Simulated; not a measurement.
## What a trial cell of CsIn3 relaxes into

All numbers below come from DFT PBE, scalar-relativistic, plane waves, PAW. Cutoff 420 eV, Γ-centred k mesh, Gaussian smearing, no spin polarisation in the final step.

The start puts CsIn3 on the Li3N structure type (P6/mmm, No. 191), with Cs in place of N, In in place of Li, at a guessed volume.

```
CELL_PARAMETERS angstrom
5.38120 0.00000 0.00000
-2.69060 4.66026 0.00000
0.00000 0.00000 5.67930
ATOMIC_POSITIONS crystal
Cs 0.00000 0.00000 0.00000
In 0.00000 0.00000 0.50000
In 0.33333 0.66667 0.00000
In 0.66667 0.33333 0.00000
```

Cell and atoms relax at zero pressure; the relaxation can't lower the symmetry of the start. After a coarse first stage the cell is made exact in the group found at 0.06 Å.

Energies over the elements count from the elements' standard structures at the same level, with no empirical corrections.

Problem. Which crystal results?

Solution. It keeps P6/mmm (No. 191). The result has the Li3N structure. Conventional cell: a = 6.078 Å, c = 7.241 Å. Cs is coordinated by 8 In at 3.51–3.62 Å; In on Wyckoff site b (1 atom of the primitive cell) has 2 Cs at 3.62 Å; around In on Wyckoff site c (2 atoms of the primitive cell) lie 3 In at 3.51 Å and 3 Cs at 3.51 Å.

```
Cs In
1.0
     6.07800    0.00000    0.00000
    -3.03900    5.26370    0.00000
     0.00000    0.00000    7.24065
Cs In
1 3
Direct
  0.00000 0.00000 0.00000
  0.00000 0.00000 0.50000
  0.33333 0.66667 0.00000
  0.66667 0.33333 0.00000
```

Problem. What are its volume, energy, density and gap?

Solution. The volume per atom is 57.91 Å³. The density is 3.42 g/cm³. The energy over the elements is 0.66 eV/atom and the gap on the 12×12×6 mesh is 0 eV (a metal).

The final run used a 12×12×6 mesh on its 4-atom cell and 0.10 eV smearing. For metals, differences of a few meV/atom aren't resolved. Symmetry constrained the relaxation, so the result can be a saddle point.

Cost: 3 runs of about 3.5 core-minutes in all, on Arm Neoverse V1 (shared hosts).